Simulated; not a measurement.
# Dielectric response of BP (110) films, part 2 of 3

Wanted: ε of zincblende BP (110) by finite fields on slabs, and the band edges against the vacuum where run.

Plane-wave DFT, PBE, built-in PAW (the session's first sound run).

So far, gap on the k-mesh (eV): step 2 (relaxing the film, 10 atoms, units 5) 0.559; step 10 (relaxing the film, 16 atoms, units 8) 0.412; step 11 (the relaxed film, single point, 16 atoms, units 8) 0.412; step 12 (single point, 16 atoms, units 8, field 0.05 V/Å) 0.389; step 13 (atoms held, 16 atoms, units 8, field -0.05 V/Å) 0.389.

## (14) Response with the atoms held, 16 atoms, units 8

This step: plane-wave DFT, PBE, built-in PAW; response to a field along the normal, atoms held.

Local field over the applied field, running mean. From the potentials at -0.05 and 0.05 V/Å; running mean over 1.605 Å, taken twice. Local field over applied field against z:

```
z (Å)  local field over applied field
    4                           0.999
    5                           0.994
    6                           0.958
    7                           0.785
    8                           0.431
    9                           0.143
   10                          0.0727
   11                          0.0849
   12                          0.0901
   13                          0.0925
   14                          0.0948
   15                          0.0949
   16                          0.0932
   17                          0.0907
   18                          0.0871
   19                          0.0740
   20                           0.109
   21                           0.346
   22                           0.713
   23                           0.935
   24                           0.991
   25                           0.999
```

The induced dipole is that of a conductor 12.72 Å thick.

## (15) Relaxation, 24 atoms, units 12

This step: plane-wave DFT, PBE, built-in PAW.

System of this step: BP (110), 12 units. The cell holds 24 atoms: 12 B and 12 P. Its edges and angles: a = 3.210 Å, b = 4.540 Å, c = 35.656 Å, α = 90.0°, β = 90.0°, γ = 90.0°. It derives from BP (zincblende BP). Vacuum lies along c.

Contents of input.yaml:

```yaml
crystal:
  lattice:
    - [3.21026479, 0.0, 0.0]
    - [0.0, 4.54, 0.0]
    - [0.0, 0.0, 35.6564563262]
  atoms:
    - { symbol: B, position: [0.5, 0.5, 0.2524087059] }
    - { symbol: P, position: [0.0, 0.75, 0.2524087059] }
    - { symbol: B, position: [0.0, 0.0, 0.2974253049] }
    - { symbol: P, position: [0.5, 0.25, 0.2974253049] }
    - { symbol: B, position: [0.5, 0.5, 0.3424419038] }
    - { symbol: P, position: [0.0, 0.75, 0.3424419038] }
    - { symbol: B, position: [0.0, 0.0, 0.3874585027] }
    - { symbol: P, position: [0.5, 0.25, 0.3874585027] }
    - { symbol: B, position: [0.5, 0.5, 0.4324751016] }
    - { symbol: P, position: [0.0, 0.75, 0.4324751016] }
    - { symbol: B, position: [0.0, 0.0, 0.4774917005] }
    - { symbol: P, position: [0.5, 0.25, 0.4774917005] }
    - { symbol: B, position: [0.5, 0.5, 0.5225082995] }
    - { symbol: P, position: [0.0, 0.75, 0.5225082995] }
    - { symbol: B, position: [0.0, 0.0, 0.5675248984] }
    - { symbol: P, position: [0.5, 0.25, 0.5675248984] }
    - { symbol: B, position: [0.5, 0.5, 0.6125414973] }
    - { symbol: P, position: [0.0, 0.75, 0.6125414973] }
    - { symbol: B, position: [0.0, 0.0, 0.6575580962] }
    - { symbol: P, position: [0.5, 0.25, 0.6575580962] }
    - { symbol: B, position: [0.5, 0.5, 0.7025746951] }
    - { symbol: P, position: [0.0, 0.75, 0.7025746951] }
    - { symbol: B, position: [0.0, 0.0, 0.7475912941] }
    - { symbol: P, position: [0.5, 0.25, 0.7475912941] }
kpoints:
  mp_grid: { grid: [8, 6, 1] }
hamiltonian:
  xc: pbe
scf:
  occupations: { method: fixed }
  convergence: { dr2_threshold: 1.0e-09 }
efield:
  axis: 3
  dipole_correction: true
  ramp_position: 0.97
  ramp_width: 0.06
relax:
  f_tol: 0.003
  max_steps: 100
output:
  write_potential: true
  write_density: true
  volumetric_format: npy
```

Run with:

```console
dft run input.yaml --threads 4 --pin off --max-ram 8192MiB --backend cpu --events-out ev --progress --plain --runs-dir out
```

It took 1.8 min on 4 threads of Arm Neoverse V2, shared host; peak memory 1.3 GiB.

The steps of the relaxation:

```
step  energy less that of the first step (eV)  largest force component (eV/Å)
   1                                   0.0000                          2.4162
   2                                  -1.1024                          1.4879
   3                                  -1.5091                          0.4017
   4                                  -1.5364                          0.0568
   5                                  -1.5379                          0.0127
   6                                  -1.5379                          0.0017
```

The run keeps the 2 symmetry operations that it works with, so distortions that break them were not tested.

The atoms that moved most (Å):

```csv
atom,dx,dy,dz,length
B23,0.000,0.236,-0.328,0.404
B1,0.000,0.236,0.328,0.404
P24,0.000,0.042,0.159,0.164
P2,0.000,0.042,-0.159,0.164
P4,0.000,-0.048,-0.021,0.053
P22,0.000,-0.048,0.021,0.053
B3,0.000,-0.021,-0.028,0.035
B21,0.000,-0.021,0.028,0.035
```

Running mean over 1.605 Å of the planar mean; the ramp of the sawtooth is left out. Electron's electrostatic potential energy less the highest filled level against z:

z (Å), electron's electrostatic potential energy less the highest filled level (eV) and a bar from the least value:
```
        4       5.49 ##############################
        5       5.48 ##############################
        6       5.47 ##############################
        7       5.12 #############################
        8       0.89 ###################
        9      -5.93 ####
       10      -7.61 
       11      -7.33 #
       12      -7.34 #
       13      -7.31 #
       14      -7.35 #
       15      -7.36 #
       16      -7.35 #
       17      -7.37 #
       18      -7.36 #
       19      -7.36 #
       20      -7.37 #
       21      -7.35 #
       22      -7.34 #
       23      -7.31 #
       24      -7.30 #
       25      -7.46 
       26      -7.11 #
       27      -4.43 #######
       28       3.23 #########################
       29       5.35 ##############################
       30       5.48 ##############################
       31       5.49 ##############################
       32       5.49 ##############################
```

The relaxation took 6 steps and lowered the energy by 1.5 eV; the largest force on the free atoms ends at 0.0017 eV/Å.

The gap is 0.37 eV, with the valence edge 5.49 eV and the conduction edge 5.12 eV under the upper vacuum level.

## (16) The series together

Times are for 4 threads of Arm Neoverse V2, shared host. The runs compared:

| no. | units | gap by band count (eV) | ionisation energy, upper face (eV) | electron affinity, upper face (eV) | time | memory (GiB) |
| --- | --- | --- | --- | --- | --- | --- |
| 1 | 5 | 0.5590 | 5.687 | 5.128 | 34 s | 0.65 |
| 2 | 8 | 0.4115 | 5.522 | 5.110 | 50 s | 0.87 |
| 3 | 12 | 0.3706 | 5.486 | 5.115 | 1.8 min | 1.3 |

The runs together. Table of valence density, planar mean by z:

| z (Å) | 5 (e/Å³) | 8 (e/Å³) | 12 (e/Å³) |
| --- | --- | --- | --- |
| 5 | 2.4e-5 | 2.5e-5 | 2.5e-5 |
| 6 | 4.3e-4 | 4.3e-4 | 4.4e-4 |
| 7 | 0.00765 | 0.00772 | 0.00791 |
| 8 | 0.112 | 0.111 | 0.113 |
| 9 | 0.315 | 0.315 | 0.316 |
| 10 | 0.358 | 0.359 | 0.359 |
| 11 | 0.344 | 0.345 | 0.345 |
| 12 | 0.342 | 0.342 | 0.342 |
| 13 | 0.329 | 0.334 | 0.334 |
| 14 | 0.353 | 0.342 | 0.342 |
| 15 | 0.355 | 0.345 | 0.345 |
| 16 | 0.209 | 0.340 | 0.341 |
| 17 | 0.0254 | 0.340 | 0.339 |
| 18 | 0.00144 | 0.336 | 0.339 |
| 19 | 8.1e-5 | 0.361 | 0.346 |
| 20 | 4.8e-6 | 0.346 | 0.343 |
| 21 | 0 | 0.169 | 0.336 |
| 22 | 0 | 0.0151 | 0.341 |
| 23 | 0 | 8.5e-4 | 0.344 |
| 24 | 0 | 4.9e-5 | 0.340 |

## (17) The relaxed film, single point, 24 atoms, units 12

Contents of input.yaml:

```yaml
crystal:
  lattice:
    - [3.21026479, 0.0, 0.0]
    - [0.0, 4.54, 0.0]
    - [0.0, 0.0, 35.6564563262]
  atoms:
    - { symbol: B, position: [0.5, 0.5519151274, 0.2615952672] }
    - { symbol: P, position: [0.0, 0.759257502, 0.2479530502] }
    - { symbol: B, position: [0.0, -0.0045842999, 0.2966478143] }
    - { symbol: P, position: [0.5, 0.2393374622, 0.2968469498] }
    - { symbol: B, position: [0.5, 0.4957049502, 0.3423472938] }
    - { symbol: P, position: [0.0, 0.7451521558, 0.3418093389] }
    - { symbol: B, position: [0.0, -0.0062425624, 0.3871650547] }
    - { symbol: P, position: [0.5, 0.2437710144, 0.3872305581] }
    - { symbol: B, position: [0.5, 0.4939915344, 0.4323384599] }
    - { symbol: P, position: [0.0, 0.7440550668, 0.4323038863] }
    - { symbol: B, position: [0.0, -0.0062511058, 0.4774436441] }
    - { symbol: P, position: [0.5, 0.2438927397, 0.4774374043] }
    - { symbol: B, position: [0.5, 0.4937489054, 0.5225563558] }
    - { symbol: P, position: [0.0, 0.7438927512, 0.5225625969] }
    - { symbol: B, position: [0.0, -0.0060084324, 0.5676615398] }
    - { symbol: P, position: [0.5, 0.2440551008, 0.5676961147] }
    - { symbol: B, position: [0.5, 0.4937574942, 0.6128349447] }
    - { symbol: P, position: [0.0, 0.7437710713, 0.6127694422] }
    - { symbol: B, position: [0.0, -0.004294978, 0.6576527049] }
    - { symbol: P, position: [0.5, 0.2451522333, 0.658190661] }
    - { symbol: B, position: [0.5, 0.4954157984, 0.7033521853] }
    - { symbol: P, position: [0.0, 0.7393375678, 0.7031530492] }
    - { symbol: B, position: [0.0, 0.051915263, 0.7384047323] }
    - { symbol: P, position: [0.5, 0.25925764, 0.7520469514] }
kpoints:
  mp_grid: { grid: [8, 6, 1] }
hamiltonian:
  xc: pbe
scf:
  occupations: { method: fixed }
  convergence: { dr2_threshold: 1.0e-09 }
efield:
  axis: 3
  dipole_correction: true
  ramp_position: 0.97
  ramp_width: 0.06
output:
  eigenvalues: true
  dos: { projected: true, e_range: [-7, 7] }
  write_potential: true
  write_density: true
  volumetric_format: npy
checkpoint:
  write: end12.run
  compress: false
  write_wavefunctions: false
```

Elapsed: 30 s, on 4 threads; peak memory 1.5 GiB; 1.9 min of CPU time.

Running mean over 1.605 Å of the planar mean; the ramp of the sawtooth is left out. Electron's electrostatic potential energy less the highest filled level against z:

| z (Å) | electron's electrostatic potential energy less the highest filled level (eV) |
| --- | --- |
| 4 | 5.49 |
| 5 | 5.48 |
| 6 | 5.47 |
| 7 | 5.12 |
| 8 | 0.886 |
| 9 | -5.93 |
| 10 | -7.61 |
| 11 | -7.33 |
| 12 | -7.34 |
| 13 | -7.31 |
| 14 | -7.35 |
| 15 | -7.36 |
| 16 | -7.35 |
| 17 | -7.37 |
| 18 | -7.36 |
| 19 | -7.36 |
| 20 | -7.37 |
| 21 | -7.35 |
| 22 | -7.34 |
| 23 | -7.31 |
| 24 | -7.30 |
| 25 | -7.46 |
| 26 | -7.11 |
| 27 | -4.43 |
| 28 | 3.23 |
| 29 | 5.35 |
| 30 | 5.48 |
| 31 | 5.49 |
| 32 | 5.49 |

The gap is 0.37 eV, with the valence edge 5.49 eV and the conduction edge 5.12 eV under the upper vacuum level.

## (18) Atoms held, 24 atoms, units 12, field 0.05 V/Å

Changes to input.yaml since step 17:

```diff
@@ -36,3 +36,3 @@
   occupations: { method: fixed }
-  convergence: { dr2_threshold: 1.0e-09 }
+  convergence: { dr2_threshold: 1.0e-10 }
 efield:
@@ -42,5 +42,4 @@
   ramp_width: 0.06
+  amplitude: 0.05
 output:
-  eigenvalues: true
-  dos: { projected: true, e_range: [-7, 7] }
   write_potential: true
@@ -48,5 +47 @@
   volumetric_format: npy
-checkpoint:
-  write: end12.run
-  compress: false
-  write_wavefunctions: false
```

The job ended after 32 s (4 threads; peak memory 1.5 GiB).

The dipole is 0.0743 e·Å, and the gap on the mesh 0.325 eV.

## (19) Atoms held, 24 atoms, units 12, field -0.05 V/Å

Changes to input.yaml since step 18:

```diff
@@ -42,3 +42,3 @@
   ramp_width: 0.06
-  amplitude: 0.05
+  amplitude: -0.05
 output:
```

Elapsed: 32 s, on 4 threads; peak memory 1.5 GiB.

The dipole is -0.0743 e·Å, and the gap on the mesh 0.325 eV.

## (20) Response with the atoms held, 24 atoms, units 12

This step: plane-wave DFT, PBE, built-in PAW; response to a field along the normal, atoms held.

Local field over the applied field, running mean. From the potentials at -0.05 and 0.05 V/Å; running mean over 1.605 Å, taken twice. Table of local field over applied field by z:

```csv
z (Å),local field over applied field
4,0.999
5,0.994
6,0.957
7,0.783
8,0.429
9,0.143
10,0.0744
11,0.0877
12,0.0936
13,0.0970
14,0.101
15,0.103
16,0.104
17,0.105
18,0.105
19,0.105
20,0.104
21,0.102
22,0.0997
23,0.0957
24,0.0924
25,0.0827
26,0.0792
27,0.216
28,0.560
29,0.867
30,0.978
31,0.997
```

The induced dipole is that of a conductor 18.44 Å thick.

## (21) Field on, atoms free, 24 atoms, units 12, field 0.05 V/Å

This step: plane-wave DFT, PBE, built-in PAW.

The same pair of relaxations in the field for this thickness.

Changes to input.yaml since step 19:

```diff
@@ -42,3 +42,6 @@
   ramp_width: 0.06
-  amplitude: -0.05
+  amplitude: 0.05
+relax:
+  f_tol: 0.0006
+  max_steps: 70
 output:
```

The job ended after 66 s (4 threads; peak memory 1.2 GiB).

No atom moved by 0.005 Å in the relaxation.

The relaxation took 4 steps and lowered the energy by 5.2e-6 eV; the largest force on the free atoms ends at 1.1e-4 eV/Å.

The dipole is 0.0744 e·Å, and the gap on the mesh 0.326 eV.

## (22) Field on, atoms free, 24 atoms, units 12, field -0.05 V/Å

Changes to input.yaml since step 21:

```diff
@@ -42,3 +42,3 @@
   ramp_width: 0.06
-  amplitude: 0.05
+  amplitude: -0.05
 relax:
```

Wall time 66 s (4 threads); peak memory 1.2 GiB; 4.3 min of CPU time.

Hardly anything moved in the relaxation; the energy changed by under 0.2 meV an atom.

The relaxation took 4 steps and lowered the energy by 5.2e-6 eV; the largest force on the free atoms ends at 1.1e-4 eV/Å.

The dipole is -0.0744 e·Å, and the gap on the mesh 0.326 eV.

## (23) Response with the atoms relaxed, 24 atoms, units 12

This step: plane-wave DFT, PBE, built-in PAW; response to a field along the normal, atoms relaxed.

Numbers from this step:

```yaml
equivalent_conductor_thickness_p_eps_0ae: 18.48 Å
inner_field_over_outer_field: 0.1042
local_eps_in_the_middle: 9.593
```

Local field over the applied field, running mean. From the potentials at -0.05 and 0.05 V/Å; running mean over 1.605 Å, taken twice. The local field over applied field by z:

```
z (Å)  local field over applied field
    4                           0.999
    5                           0.994
    6                           0.956
    7                           0.772
    8                           0.429
    9                           0.176
   10                          0.0600
   11                          0.0634
   12                          0.0966
   13                          0.0971
   14                          0.0987
   15                           0.103
   16                           0.104
   17                           0.104
   18                           0.104
   19                           0.104
   20                           0.104
   21                           0.101
   22                          0.0978
   23                          0.0987
   24                          0.0901
   25                          0.0494
   26                          0.0841
   27                           0.244
   28                           0.550
   29                           0.860
   30                           0.977
   31                           0.997
```

The induced dipole is that of a conductor 18.48 Å thick.

## (24) Electronic ε from the series

This step: plane-wave DFT, PBE, built-in PAW; permittivity from the thickness series, atoms held.

Each added layer adds t(1 − 1/ε) to the dipole term, so the slope against thickness gives ε without a choice of where the film ends.

Numbers from this step:

```yaml
slope: 0.8958
intercept_of_the_fit: 2.356 Å
eps_of_the_interior: 9.598
```

Equivalent conductor thickness against distance between the outer atoms:

```
distance between the outer atoms (Å)  equivalent conductor thickness (Å)
                                6.73                                8.37
                               11.54                                12.7
                               17.97                                18.4
```

By hand, from the thinnest and the thickest film: slope = (18.445 − 8.369) / (17.974 − 6.732) = 0.896, so ε = 1/(1 − 0.896) = 9.64.

## (25) Static ε from the series

This step: plane-wave DFT, PBE, built-in PAW; permittivity from the thickness series, atoms relaxed.

The same fit for the relaxed films. The nearer its slope lies to 1, the more ε hangs on small errors.

This step gave:

```yaml
slope: 0.8967
intercept_of_the_fit: 2.367 Å
eps_of_the_interior: 9.683
```

Table of equivalent conductor thickness by distance between the outer atoms:

```csv
distance between the outer atoms (Å),equivalent conductor thickness (Å)
6.73,8.40
17.97,18.5
```

By hand, from the thinnest and the thickest film: slope = (18.485 − 8.404) / (17.974 − 6.732) = 0.897, so ε = 1/(1 − 0.897) = 9.68. One nm of such a film has the capacitance of 3.9/9.68 = 0.40 nm of SiO₂ (its equivalent oxide thickness).

## (26) The bulk crystal

This step: plane-wave DFT, PBE, built-in PAW.

System of this step: zincblende BP. It takes space group F-43m (No. 216, cubic). Conventional cell: a = 4.540 Å, b = 4.540 Å, c = 4.540 Å, α = 90.00°, β = 90.00°, γ = 90.00°. Nearest to B lie 4 P at 1.97 Å. P has 4 B at 1.97 Å nearest. Farther neighbours are not listed.

Band edges are better read in the bulk than in a thin slab, where confinement and surface states shift them. The bulk run gives them against its mean potential.

Contents of input.yaml:

```yaml
crystal:
  lattice:
    - [0.0, 2.27, 2.27]
    - [2.27, 0.0, 2.27]
    - [2.27, 2.27, 0.0]
  atoms:
    - { symbol: B, position: [0.0, 0.0, 0.0] }
    - { symbol: P, position: [0.25, 0.25, 0.25] }
kpoints:
  mp_grid: { grid: [10, 10, 10] }
  band_path: { path: [VBM, CBM], npoints: 1 }
hamiltonian:
  xc: pbe
scf:
  occupations: { method: fixed }
  convergence: { dr2_threshold: 1.0e-09 }
output:
  eigenvalues: true
checkpoint:
  write: bulk.run
  compress: false
  write_wavefunctions: false
```

Wall time 0.84 s (4 threads); peak memory 0.22 GiB.

This step gave:

| Item | Value |
| --- | --- |
| gap on the k-mesh | 1.245 eV |
| gap along the path | 1.241 eV |
| smallest direct gap along the path | 3.402 eV |
| gap, the smaller of path and mesh | 1.241 eV |

The gap is 1.24 eV.

(Part 2 of 3 ends here.)

[Logs are printed without paths, hosts, clocks, repeated set-up lines and the standing remarks that a program may print on its own settings, such as how far it seeks lower states.]

[Hosts, paths, dates, database ids (printed as entryN), source tags and the programs' standing remarks are cut or masked in the printed files.]

[Maps of the electrostatic potential energy from the program leave out the sawtooth potential of an applied field or a dipole correction, so their vacuum need not be flat; planar profiles and work functions include it.]
